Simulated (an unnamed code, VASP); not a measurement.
# ZrH4: VASP beside the unnamed code

```
Zr H
1.0
     3.09873    0.00000    0.00000
     0.00000    3.34663    0.00000
     0.00000    0.00000    5.36717
Zr H
1 4
Cartesian
  0.0000 0.0000 0.0000
  0.0000 1.6733 3.5781
  1.5494 1.6733 0.8945
  1.5494 1.6733 4.4726
  0.0000 1.6733 1.7891
```

Change from the starting cell: ordered vacancies on the cation sites of aluminium diboride (Pmmm, No. 47).

Alike in both runs: task relaxation of cell and atoms; functional PBE; k mesh 6 × 6 × 4; occupations gaussian, width 0.1 eV; no spin polarisation.

|  | VASP | unnamed code |
| --- | --- | --- |
| version | VASP 6.6.1 | unnamed code |
| potentials or method | VASP PAW PBE potentials, release 64 (Zr_sv, H) | scalar-relativistic, plane waves, PAW |
| plane-wave cutoff (eV) | 600 | 420 |
| valence electrons in the cell | 16 | 16 |

```tsv
	VASP	unnamed code	unnamed code less VASP
gap on the k mesh at the Fermi level, each at its own relaxed structure (eV)	none	none	-
relaxed volume (Å³/atom)	9.46	9.83	+0.371
relaxed cell length with the largest relative difference (Å)	5.534	5.709	+0.1748
energy change over the relaxation (meV/atom)	-262	-264	-1.4
```

A gap of «none» marks a metal or a gap that the smearing closes.

Caveats: the volume moved by over 15 % (VASP).

Cost of the runs:

- unnamed code: 41 s of wall time on 1 thread of an Arm Neoverse N1, started by `dft run input.yaml --threads 1 --pin off --max-ram 2560MiB --backend cpu --events-out ev --progress --plain --runs-dir out`.

Each run was timed once on a host shared with other jobs, which can slow it. The unnamed code's time covers its whole relaxation, of 10 steps. The unnamed code was a development build. These times show the scale of the cost.
